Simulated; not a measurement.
# Cd₃In₃O₂ under compression: one row to predict

The cell was found from a proposed guess, not taken from experiment.

Theory: DFT PBE, scalar-relativistic, plane waves, PAW. Cutoff 420 eV, Γ-centred 12×12×2 mesh (8-atom cell), Gaussian smearing of 0.10 eV, no spin polarisation.

```xyz
8
Lattice="3.3423 0.0000 0.0000 -1.6712 2.8945 0.0000 0.0000 0.0000 17.1418" Properties=species:S:1:pos:R:3 pbc="T T T"
Cd    0.0000    1.9297    3.3253
Cd    1.6712    0.9648   13.8165
Cd    0.0000    0.0000    8.5709
In    0.0000    0.0000    0.0000
In    0.0000    1.9297   11.2487
In    1.6712    0.9648    5.8931
O     0.0000    1.9297    1.0984
O     1.6712    0.9648   16.0434
```

The cell was set to several volumes, with shape and atoms relaxed at each where symmetry leaves them free. Pressure is positive in compression, and energies count from the lowest row. No row has a gap on its mesh.

| row | V (Å³/atom) | P (GPa) | ΔE (meV/atom) |
| --- | --- | --- | --- |
| 1 | 18.242 | 8.75 | 58.6 |
| 2 | 18.864 | ? | ? |
| 3 | 19.486 | 3.46 | 12.3 |
| 4 | 20.108 | 1.53 | 3.0 |
| 5 | 20.730 | 0.00 | 0.0 |
| 6 | 21.352 | -1.21 | 2.4 |
| 7 | 21.974 | -2.31 | 9.2 |
| 8 | 22.803 | -3.32 | 23.8 |

Task: Find B = −V·ΔP/ΔV from rows 4 and 6 and from rows 1 and 3, and from the two its slope B′ and its value B0 at zero pressure.

Result: Rows 4 and 6 give −(20.108 + 21.352)/2 × (-1.21 − (1.53))/(21.352 − 20.108) = 45.7 GPa at a mean pressure of 0.16 GPa. Rows 1 and 3 give −(18.242 + 19.486)/2 × (3.46 − (8.75))/(19.486 − 18.242) = 80.2 GPa at a mean pressure of 6.11 GPa. So B′ = (80.2 − 45.7)/(6.11 − (0.16)) = 5.80 and B0 = 45.7 − 5.80 × (0.16) = 44.8 GPa. A third-order Birch–Murnaghan fit to all the energies gives B0 = 46.4 GPa and B′ = 6.2.

Task: Estimate the pressure and energy of row 2.

Result: From row 5, V0 = 20.730 × (1 + (0.00)/44.8) = 20.730 Å³/atom. Murnaghan's form P = (B0/B′)·[(V0/V)^B′ − 1] gives (44.8/5.80) × [(20.730/18.864)^5.80 − 1] = 5.62 GPa; the computed pressure is 5.87 GPa, so the estimate is off by -0.25 GPa. The work of compression from row 3, with the mean of the two pressures, gives ΔE = 12.3 + (5.62 + 3.46)/2 × (19.486 − 18.864)/160.2 × 1000 = 29.9 meV/atom (1 eV/Å³ = 160.2 GPa); the computed value is 30.3 meV/atom.

An odd number of electrons in the primitive cell allows no gap without spin; a larger cell or a magnetic state could open one. All volumes keep the k mesh of the relaxed cell. A later test with randomly moved atoms came back to the same energy, though modes that don't fit the test's cell weren't probed.

Wall time of the runs with 8 atoms in the input, where recorded: PBE cell relaxation (2 runs), 12 to 46 s each; PBE fixed-volume relaxation (7 runs), 37 to 95 s each. They ran on one thread of Intel Xeon 6975P-C (Granite Rapids). Launch command: `dft run input.yaml --threads 1 --pin off --max-ram 2560MiB --backend cpu --events-out ev --progress --plain --runs-dir out`. Each time covers all that its run computed. The hosts were shared, and the program was a development build.
